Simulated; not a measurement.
Lattice dynamics at Γ of Ca3MgF8 (fluorite sites, Cmmm)

Perturbation theory with PBEsol on the PBEsol cell, ground state and force constants on a 4×4×6 mesh. No spin polarisation and no zero-point or thermal motion; the cell was built from a prototype and may be hypothetical.

The symmetry is Cmmm (No. 65, orthorhombic); a = 7.453 Å, b = 10.629 Å, c = 3.777 Å in the conventional setting, 12.47 Å³ an atom. Around Ca lie 8 F at 2.29–2.34 Å; around F lie 1 Mg at 2.18 Å and 3 Ca at 2.34–2.35 Å; around Ca lie 8 F at 2.31–2.35 Å; around F lie 2 Mg at 2.26 Å and 2 Ca at 2.34 Å; around F lie 4 Ca at 2.29–2.31 Å; around Mg lie 8 F at 2.18–2.26 Å.

```xyz
12
Lattice="3.7263 -5.3143 0.0000 3.7263 5.3143 0.0000 0.0000 0.0000 3.7771" Properties=species:S:1:pos:R:3 pbc="T T T"
Ca    1.8632    2.6571    0.0000
F     1.7592   -1.2843    1.8885
F     1.7592    1.2843    1.8885
Ca    3.7263    0.0000    1.8885
F     3.7263   -4.0733    0.0000
F     3.7263   -1.3324    0.0000
Mg    0.0000    0.0000    1.8885
F     3.7263    1.3324    0.0000
F     3.7263    4.0733    0.0000
Ca    1.8632   -2.6571    0.0000
F     5.6935   -1.2843    1.8885
F     5.6935    1.2843    1.8885
```

Optical modes without the longitudinal term:

| ω (cm⁻¹) | degeneracy | IR intensity, summed over the level ((D/Å)²/amu) |
| --- | --- | --- |
| 52 | 1 | 6.41 |
| 75 | 1 | 0.03 |
| 108 | 1 | 0.00 |
| 145 | 1 | 0.00 |
| 146 | 1 | 0.02 |
| 150 | 1 | 0.39 |
| 157 | 1 | 0.00 |
| 164 | 1 | 0.57 |
| 186 | 1 | 2.60 |
| 205 | 1 | 11.91 |
| 221 | 1 | 9.82 |
| 239 | 1 | 19.40 |
| 246 | 1 | 7.16 |
| 264 | 1 | 0.00 |
| 264 | 1 | 1.00 |
| 270 | 1 | 0.00 |
| 284 | 1 | 0.00 |
| 295 | 1 | 9.19 |
| 296 | 1 | 7.73 |
| 298 | 1 | 0.00 |
| 301 | 1 | 0.00 |
| 313 | 1 | 2.14 |
| 335 | 1 | 0.00 |
| 335 | 1 | 0.00 |
| 335 | 1 | 0.00 |
| 341 | 1 | 0.12 |
| 345 | 1 | 0.00 |
| 348 | 1 | 0.00 |
| 349 | 1 | 1.70 |
| 355 | 1 | 1.12 |
| 362 | 1 | 0.17 |
| 386 | 1 | 0.63 |
| 406 | 1 | 0.00 |

The zone-centre optical frequencies run from 52 to 406 cm⁻¹, none imaginary (the rest of the zone wasn't tested). With the long-range field the highest mode reaches 489 cm⁻¹. Of the real levels 19 are infrared active, the strongest at 239 cm⁻¹.

The clamped-ion dielectric constant comes out as 2.31 along x and y, 2.30 along z. With the ions relaxed, ε⁰ is 9.0, 9.6 and 40.5 along x, y and z. Born charges, averaged over directions: Ca +2.36 to +2.38, F -1.19 to -1.14, Mg +2.20 e. The program notes that the ground state's band table doesn't vouch for all the bands that the response reads.

For comparison, on the r2SCAN cell the mean ε∞ is 2.18 with r2SCAN (ground state on 4×4×6; least gap 7.47 eV).

Cost: 7 timed runs behind this needed 9.7 to 66 s of wall time each (median 22 s), on one NVIDIA H100 GPU, with 2 threads of AMD EPYC 7R13 (Zen 3). Of these: r2SCAN single point (12 atoms), 9.7 s; r2SCAN relaxation (12 atoms), 15 s; PBE band structure (12 atoms), 18 s; PBE relaxation (12 atoms), 22 s; PBEsol relaxation (12 atoms), 24 s; PBEsol phonon run, 65 s. The times give a sense of scale, and aren't a controlled comparison. The hosts were shared, so the times are rough. The program was a development build.
